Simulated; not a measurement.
**Ta5Si3 at a changed volume: Quadrupolar parameters**

The cell is an entry of the Crystallography Open Database (COD), relaxed with PBE at fixed cell and then changed (volume scaled by 1.06, ions relaxed).

```cif
data_Ta5Si3
_symmetry_space_group_name_H-M 'I4/mcm'
_symmetry_Int_Tables_number 140
_cell_length_a 6.6448
_cell_length_b 6.6448
_cell_length_c 12.1059
_cell_angle_alpha 90.000
_cell_angle_beta 90.000
_cell_angle_gamma 90.000
loop_
_atom_site_label
_atom_site_type_symbol
_atom_site_symmetry_multiplicity
_atom_site_Wyckoff_symbol
_atom_site_fract_x
_atom_site_fract_y
_atom_site_fract_z
Ta1 Ta 16 l 0.1648 0.6648 0.1499
Ta9 Ta 4 c 0.0000 0.0000 0.0000
Si11 Si 4 a 0.0000 0.0000 0.2500
Si13 Si 8 h 0.8697 0.3697 0.5000
```

One atom of each set is listed; the run and its k-mesh use a cell of 16 atoms with edges of 7.66, 7.66, 7.66 Å.

Computed with an electronic-structure code: DFT, PBE, plane waves and PAW, scalar-relativistic, 420 eV cutoff, Γ-centred 8×8×8 k-points, Fermi–Dirac smearing 0.05 eV.

V_zz is the principal component of the electric field gradient with the largest magnitude, η = (V_xx − V_yy)/V_zz and C_Q = eQV_zz/h. ν_Q = 3|C_Q|/[2I(2I − 1)].

Ta-181: I = 7/2, Q = 3170 mb. Quadrupole moments are those of Pyykkö's year-2017 table.

Task: What field gradients does the calculation give at each kind of site?

Result: 

```
site  atoms                                                         first shell  C_Q (MHz)     η  ν_Q (MHz)
 Ta1      8  5 Si at 2.65–2.76 Å, 6 Ta at 2.91–3.27 Å; also 5 Ta at 3.51–3.63 Å       -710  0.74       50.7
 Ta9      2                                 6 Si at 2.60–3.03 Å, 8 Ta at 3.07 Å        901  0.00       64.4
```

An axis of threefold or higher order runs through Ta9, so V_zz lies along it and η is zero.

Si has no stable isotope with a ground-state quadrupole moment in the table, so these sites are left out.

With no gap above 0.1 eV, as in a metal, the gradients converge slowly in k; expect changes of a tenth or more on a denser mesh. Without spin–orbit coupling the gradients at and beside Ta can be off by some per cent, at some sites by more. With these PAW files V_zz is typically within 2 to 3 % of all-electron values, but misses above 10 % occur on Ta. At this changed cell the PBE pressure is -8 GPa.

The relaxation (3 steps) took 53 s of wall time (3.4 min of CPU time) and 1.8 GiB at its peak, on 4 threads of Intel Xeon Platinum 8488C (Sapphire Rapids) (x86_64; 16 cores open to the job, memory cap 8.0 GiB, no GPU), a shared host with a load of 0.4 a core.
